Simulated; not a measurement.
# BCl3: a short molecular-dynamics run

Aim: set BCl3 (a distorted structure, 8 atoms, not relaxed) in motion for 30 steps of 1 fs at constant energy, with velocities drawn for 600 K, and see how temperature, energy and positions respond.

All numbers below are computed with an electronic-structure code (DFT PBE, plane waves, PAW, scalar-relativistic, no spin polarisation).

## (1) Starting point

The cell holds 8 atoms (B2Cl6): a = 6.120 Å, b = 5.994 Å, c = 6.628 Å, α = 93.11°, β = 93.53°, γ = 60.74°.

Coordinates:

```cif
data_structure
_symmetry_space_group_name_H-M 'P 1'
_symmetry_Int_Tables_number 1
_cell_length_a 6.1204
_cell_length_b 5.9941
_cell_length_c 6.6281
_cell_angle_alpha 93.114
_cell_angle_beta 93.527
_cell_angle_gamma 60.744
_cell_volume 211.66
loop_
_atom_site_label
_atom_site_type_symbol
_atom_site_fract_x
_atom_site_fract_y
_atom_site_fract_z
_atom_site_occupancy
Cl1 Cl 0.04461 0.35879 0.19930 1
Cl2 Cl 0.67142 0.38131 0.75367 1
Cl3 Cl 0.62052 0.00988 0.25582 1
Cl4 Cl 0.96495 0.63321 0.71365 1
Cl5 Cl 0.34609 0.62691 0.23145 1
Cl6 Cl 0.38810 0.97377 0.76400 1
B1 B 0.31766 0.34945 0.24095 1
B2 B 0.64751 0.67315 0.77055 1
```

## (2) Dynamics

File input.yaml:

```yaml
crystal:
  lattice:
    - [3.125429, 5.258797, -0.189368]
    - [-3.000256, 5.186528, -0.165083]
    - [-0.026162, -0.220461, 6.624334]
  atoms:
    - { symbol: Cl, position: [0.044608, 0.35879, 0.199296] }
    - { symbol: Cl, position: [0.671421, 0.381313, 0.753672] }
    - { symbol: Cl, position: [0.620515, 0.009882, 0.25582] }
    - { symbol: Cl, position: [0.96495, 0.63321, 0.713646] }
    - { symbol: Cl, position: [0.346086, 0.626914, 0.231447] }
    - { symbol: Cl, position: [0.388098, 0.973771, 0.764001] }
    - { symbol: B, position: [0.317661, 0.349445, 0.240952] }
    - { symbol: B, position: [0.647511, 0.673154, 0.770551] }
kpoints:
  mp_grid: { grid: [3, 3, 2] }
magnetization:
  spin_polarized: false
scf:
  occupations: { method: fermi_dirac, width: 0.05 }
hamiltonian:
  pseudopotentials: { kind: paw }
  xc: pbe
basis:
  ecutwfc: 420
md:
  timestep: 1.0
  n_steps: 30
  ensemble: nve
  temperature: 600.0
  initial_velocities: maxwell_boltzmann
  seed: 161306
```

Command:

```
$ dft run input.yaml --threads 2 --pin off --max-ram 2560MiB --backend cpu --events-out ev --progress --plain --runs-dir out
```

**Question.** What will these runs give? Wanted: temperature, first and last step; temperature, second half; potential energy, second half; largest change of the total energy; mean square displacement, second half.

As calculated:

| quantity | value |
| --- | --- |
| length | 30 steps of 1 fs |
| temperature, first and last step | 600 and 1308 K |
| temperature, second half | mean 938 K, from 644 to 1308 K |
| potential energy, second half | -38 meV/atom from the start |
| largest change of the total energy | 0.48 meV/atom |
| mean square displacement, second half | B 0.058, Cl 0.018 Å² |

In words: The temperature starts at 600 K and averages 938 K in the second half, where it ranges from 644 to 1308 K; the start was no minimum (force components up to 2.9 eV/Å), and the potential energy that it sheds (38 meV/atom) turns into motion. The total energy strays from its start by at most 0.48 meV/atom, 0.5 % of the mean kinetic energy, which is good for a step of 1 fs. No atom gets farther than 0.28 Å from its start, with the drift of the whole removed, against a typical distance of 1.7 Å between sites at the start. Averages from a run of 30 fs with 8 atoms are rough. The k-mesh is coarse for this cell.

Time and hardware: the run behind this (8 atoms in its input) took 55 s of wall time on 2 threads of Arm Neoverse V1. The host was shared, and the program was a development build.
